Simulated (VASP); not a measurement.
# Mg2Ge in VASP: one cell, several levels of theory, part 2 of 2

VASP 6.6.1, plane waves, PAW. Earlier steps stand in the parts before.

### Step 3. r2SCAN at this geometry

The input, INCAR:

```
ENCUT = 520.000000
SIGMA = 0.020000
EDIFF = 1.00e-07
ALGO = Normal
METAGGA = R2SCAN
PREC = Accurate
IBRION = -1
ISIF = 2
ISMEAR = -1
NBANDS = 16
NELM = 120
NSW = 0
LASPH = .TRUE.
LCHARG = .FALSE.
LWAVE = .FALSE.
LREAL = .FALSE.
```

The input, KPOINTS:

```
KPOINTS created by Atomic Simulation Environment
0
Gamma
8 8 8
0 0 0
```

The input, KPOINTS_OPT:

```
special points
7
Reciprocal
0.0000000000 0.0000000000 0.0000000000 1
0.5000000000 0.0000000000 0.5000000000 1
0.6250000000 0.2500000000 0.6250000000 1
0.3750000000 0.3750000000 0.7500000000 1
0.5000000000 0.5000000000 0.5000000000 1
0.5000000000 0.2500000000 0.7500000000 1
0.0000000000 0.5000000000 0.5000000000 1
```

The input, POSCAR:

```
Ge Mg
 1.0000000000000000
     0.0000000000000000    3.1831012375449625    3.1831012375449625
     3.1831012375449625   -0.0000000000000000    3.1831012375449625
     3.1831012375449625    3.1831012375449625   -0.0000000000000000
 Ge  Mg
   1   2
Cartesian
 -0.0000000000000000  0.0000000000000000  0.0000000000000000
  1.5915506187724813  1.5915506187724813  1.5915506187724813
  4.7746518563174440  4.7746518563174440  4.7746518563174440
```

Launch:

```
$ mpirun -np 1 vasp_std
```

Standard output, without the iteration lines:

```text
POSCAR found type information on POSCAR GeMg
 POSCAR found :  2 types and       3 ions
 -----------------------------------------------------------------------------
|                                                                             |
|                                                                             |
|     You enforced a specific xc type in the INCAR file but a different       |
|     I HOPE YOU KNOW WHAT YOU ARE DOING!                                     |
|                                                                             |
 -----------------------------------------------------------------------------

 LDA part: xc-table for (None), standard interpolation
 POSCAR, INCAR and KPOINTS ok, starting setup
 FFT: planning ... GRIDC
 FFT: planning ... GRID_SOFT
 FFT: planning ... GRID
 WAVECAR not read
 entering main loop
 Start KPOINTS_OPT (optional k-point list driver)
k-point batch [1-7\7]
```

OSZICAR:

```text
N       E                     dE             d eps       ncg     rms          rms(c)
DAV:   1     0.750858925962E+02    0.75086E+02   -0.92053E+03   984   0.200E+03
DAV:   2    -0.127068454705E+02   -0.87793E+02   -0.84506E+02  1008   0.446E+02
DAV:   3    -0.247221384689E+02   -0.12015E+02   -0.11971E+02  1160   0.926E+01
DAV:   4    -0.250796965056E+02   -0.35756E+00   -0.35752E+00  1104   0.167E+01
DAV:   5    -0.250874068479E+02   -0.77103E-02   -0.77101E-02  1240   0.264E+00    0.352E+00
DAV:   6    -0.232397152721E+02    0.18477E+01   -0.72609E-01  1096   0.576E+00    0.177E+00
DAV:   7    -0.232191993136E+02    0.20516E-01   -0.32586E-01  1104   0.251E+00    0.673E-01
DAV:   8    -0.232287599785E+02   -0.95607E-02   -0.51677E-02  1216   0.357E+00    0.227E-01
DAV:   9    -0.232273500886E+02    0.14099E-02   -0.15641E-03  1200   0.646E-01    0.109E-01
DAV:  10    -0.232268952622E+02    0.45483E-03   -0.18419E-03  1272   0.723E-01    0.246E-02
DAV:  11    -0.232268890560E+02    0.62062E-05   -0.48114E-05  1208   0.958E-02    0.630E-03
DAV:  12    -0.232268905453E+02   -0.14893E-05   -0.31040E-06  1096   0.138E-02    0.187E-03
DAV:  13    -0.232268901022E+02    0.44310E-06   -0.17196E-07   984   0.588E-03    0.379E-04
DAV:  14    -0.232268900990E+02    0.32014E-08   -0.23398E-08   664   0.211E-03
   1 F= -.23226890E+02 E0= -.23226890E+02  d E =-.105226E-06
       N       E                     dE             ncg
DAV:   1    -0.267151887422E+02   -0.45258E+04      224
DAV:   2    -0.621452394040E+03   -0.59474E+03      232
DAV:   3    -0.699507355477E+03   -0.78055E+02      304
DAV:   4    -0.701607571167E+03   -0.21002E+01      304
DAV:   5    -0.701656286556E+03   -0.48715E-01      304
DAV:   6    -0.701657519515E+03   -0.12330E-02      304
DAV:   7    -0.701657591247E+03   -0.71731E-04      320
DAV:   8    -0.701657593700E+03   -0.24531E-05      264
DAV:   9    -0.701657593860E+03   -0.16027E-06      272
DAV:  10    -0.701657593866E+03   -0.58997E-08      224
```

Parts of OUTCAR:

```text
k-points           NKPTS =     29   k-points in BZ     NKDIM =     29   number of bands    NBANDS=     16

   NELECT =      18.0000    total number of electrons

   dimension x,y,z NGX =    36 NGY =   36 NGZ =   36
   dimension x,y,z NGXF=    72 NGYF=   72 NGZF=   72

  energy-cutoff  :      520.00
  volume of cell :       64.50
      direct lattice vectors                 reciprocal lattice vectors
     0.000000000  3.183101238  3.183101238    -0.157079515  0.157079515  0.157079515
     3.183101238  0.000000000  3.183101238     0.157079515 -0.157079515  0.157079515
     3.183101238  3.183101238  0.000000000     0.157079515  0.157079515 -0.157079515

 k-points in reciprocal lattice and weights: KPOINTS created by Atomic Simulation Env
   0.00000000  0.00000000  0.00000000       0.002
   0.12500000  0.00000000  0.00000000       0.016
   0.25000000  0.00000000  0.00000000       0.016
   0.37500000  0.00000000  0.00000000       0.016
   0.50000000  0.00000000  0.00000000       0.008
   0.12500000  0.12500000  0.00000000       0.012
   0.25000000  0.12500000  0.00000000       0.047
   0.37500000  0.12500000  0.00000000       0.047
[... 21 more k-points ...]

 E-fermi :   3.6676

 k-point     1 :       0.0000    0.0000    0.0000
  band No.  band energies     occupation
      1     -20.7365      2.00000
      2     -20.7365      2.00000
      3     -20.7365      2.00000
      4     -20.7162      2.00000
      5     -20.7162      2.00000
      6      -6.7267      2.00000
      7       3.4498      1.99996
      8       3.4499      1.99996
      9       3.4499      1.99996
     10       5.1049      0.00000
     11       6.6206      0.00000
     12       6.6206      0.00000
     13       6.6206      0.00000
     14       9.9434      0.00000
     15       9.9434      0.00000
     16      10.7410      0.00000

 k-point     2 :       0.1250    0.0000    0.0000
  band No.  band energies     occupation
      1     -20.7364      2.00000
      2     -20.7362      2.00000
      3     -20.7362      2.00000
      4     -20.7161      2.00000
      5     -20.7161      2.00000
      6      -6.5897      2.00000
      7       2.1545      2.00000
      8       3.2886      2.00000
      9       3.2887      2.00000
     10       5.6175      0.00000
     11       6.9099      0.00000
     12       6.9099      0.00000
     13       7.2063      0.00000
     14       9.2048      0.00000
     15       9.2048      0.00000
     16      10.7960      0.00000

 k-point     3 :       0.2500    0.0000    0.0000
  band No.  band energies     occupation
      1     -20.7363      2.00000
      2     -20.7358      2.00000
      3     -20.7358      2.00000
      4     -20.7161      2.00000
      5     -20.7161      2.00000
      6      -6.2066      2.00000
      7       0.4187      2.00000
      8       2.9888      2.00000
      9       2.9888      2.00000
     10       5.3734      0.00000
     11       7.0736      0.00000
     12       7.0736      0.00000
     13       8.8285      0.00000
     14       9.1985      0.00000
     15       9.1985      0.00000
     16      10.1819      0.00000

 k-point     4 :       0.3750    0.0000    0.0000
  band No.  band energies     occupation
      1     -20.7361      2.00000
      2     -20.7353      2.00000
      3     -20.7353      2.00000
      4     -20.7159      2.00000
      5     -20.7159      2.00000
      6      -5.7010      2.00000
      7      -0.9589      2.00000
      8       2.7616      2.00000
      9       2.7616      2.00000
     10       5.0915      0.00000
     11       6.7217      0.00000
     12       6.7217      0.00000
     13       9.1156      0.00000
     14      10.5574      0.00000
     15      10.5574      0.00000
     16      11.3159      0.00000

 k-point     5 :       0.5000    0.0000    0.0000
  band No.  band energies     occupation
      1     -20.7361      2.00000
      2     -20.7351      2.00000
      3     -20.7351      2.00000
      4     -20.7159      2.00000
      5     -20.7159      2.00000
      6      -5.4229      2.00000
      7      -1.5346      2.00000
      8       2.6812      2.00000
      9       2.6813      2.00000
     10       4.9892      0.00000
     11       6.5512      0.00000
     12       6.5512      0.00000
     13       8.9560      0.00000
     14      12.2437      0.00000
     15      12.2437      0.00000
     16      12.7862      0.00000

 k-point     6 :       0.1250    0.1250    0.0000
  band No.  band energies     occupation
      1     -20.7366      2.00000
      2     -20.7360      2.00000
      3     -20.7360      2.00000
      4     -20.7163      2.00000
      5     -20.7160      2.00000
      6      -6.5438      2.00000
      7       2.2748      2.00000
      8       2.9260      2.00000
      9       2.9260      2.00000
     10       6.1043      0.00000
     11       6.2924      0.00000
     12       7.4418      0.00000
     13       7.4418      0.00000
     14       8.2796      0.00000
     15      10.1761      0.00000
     16      11.6447      0.00000

 k-point     7 :       0.2500    0.1250    0.0000
  band No.  band energies     occupation
      1     -20.7366      2.00000
      2     -20.7356      2.00000
      3     -20.7356      2.00000
      4     -20.7163      2.00000
      5     -20.7158      2.00000
      6      -6.2411      2.00000
      7       0.9269      2.00000
      8       2.5567      2.00000
      9       2.6145      2.00000
     10       5.9319      0.00000
     11       6.6614      0.00000
     12       7.2778      0.00000
     13       7.9373      0.00000
     14       9.2901      0.00000
     15      10.1307      0.00000
     16      11.2097      0.00000

 k-point     8 :       0.3750    0.1250    0.0000
  band No.  band energies     occupation
      1     -20.7363      2.00000
      2     -20.7353      2.00000
      3     -20.7351      2.00000
      4     -20.7162      2.00000
      5     -20.7157      2.00000
      6      -5.7644      2.00000
      7      -0.4852      2.00000
      8       2.1714      2.00000
      9       2.3627      2.00000
     10       5.6214      0.00000
     11       6.7684      0.00000
     12       7.6069      0.00000
     13       7.9159      0.00000
     14      10.4066      0.00000
     15      11.2142      0.00000
     16      11.5286      0.00000

[... the tables of k-points 9 to 29 left out ...]

  Total       -0.1058766     -0.1058766     -0.1058766      0.0000000     -0.0000000      0.0000000
  in kB       -2.6298402     -2.6298402     -2.6298402      0.0000000     -0.0000000      0.0000000
  external PRESSURE =      -2.6298402 kB  Pullay stress =       0.0000000 kB

 POSITION                                       TOTAL-FORCE (eV/Angst)
 -----------------------------------------------------------------------------------
      0.00000      0.00000      0.00000         0.000000      0.000000      0.000000
      1.59155      1.59155      1.59155        -0.000000     -0.000000      0.000000
      4.77465      4.77465      4.77465         0.000000      0.000000     -0.000000
 -----------------------------------------------------------------------------------
    total drift:                               -0.000000      0.000000      0.000000

  FREE ENERGIE OF THE ION-ELECTRON SYSTEM (eV)
  ---------------------------------------------------
  free  energy   TOTEN  =       -23.2268900990 eV

  energy  without entropy=      -23.2268899938  energy(sigma->0) =      -23.22689005
```

Hardware: 1 MPI rank of Intel Xeon Platinum 8488C, shared host.

The levels at the points of KPOINTS_OPT are read from vasprun.xml.

Band energies at the special points (eV, zero at the top of v, the last band that the electrons fill by count):

```tsv
point	v−1	v	c	c+1
Γ	0.00	0.00	1.65	3.17
X	-2.10	-2.10	0.44	0.98
U	-3.59	-1.75	1.07	3.57
K	-3.59	-1.75	1.07	3.57
L	-0.77	-0.77	1.54	3.10
W	-3.75	-2.77	3.12	4.24
```

Gap with r2SCAN: 0.44 eV, valence top at Γ, conduction bottom at X. Least direct gap: 1.65 eV. The pressure is -0.26 GPa; the forces vanish within 0.01 eV/Å.

### Step 4. What came out

The summary covers parts 1 to 2.

| level | gap (eV) | pressure (GPa) | unnamed code: gap (eV) | unnamed code: pressure (GPa) |
| --- | --- | --- | --- | --- |
| PBE | 0.14 | 1.20 | 0.14 | 1.35 |
| r2SCAN | 0.44 | -0.26 | 0.44 | 0.01 |

In words: The gap runs from 0.14 eV (PBE) to 0.44 eV (r2SCAN). At this one volume the pressure spans -0.3 GPa (r2SCAN) to 1.2 GPa (PBE): PBE wants the largest cell and r2SCAN the smallest. The two programs agree on the gap within 0.01 eV, far less than the spread between functionals. Each program uses its own PAW datasets and cutoff. VASP's cell holds 18 valence electrons and the unnamed code's 34.
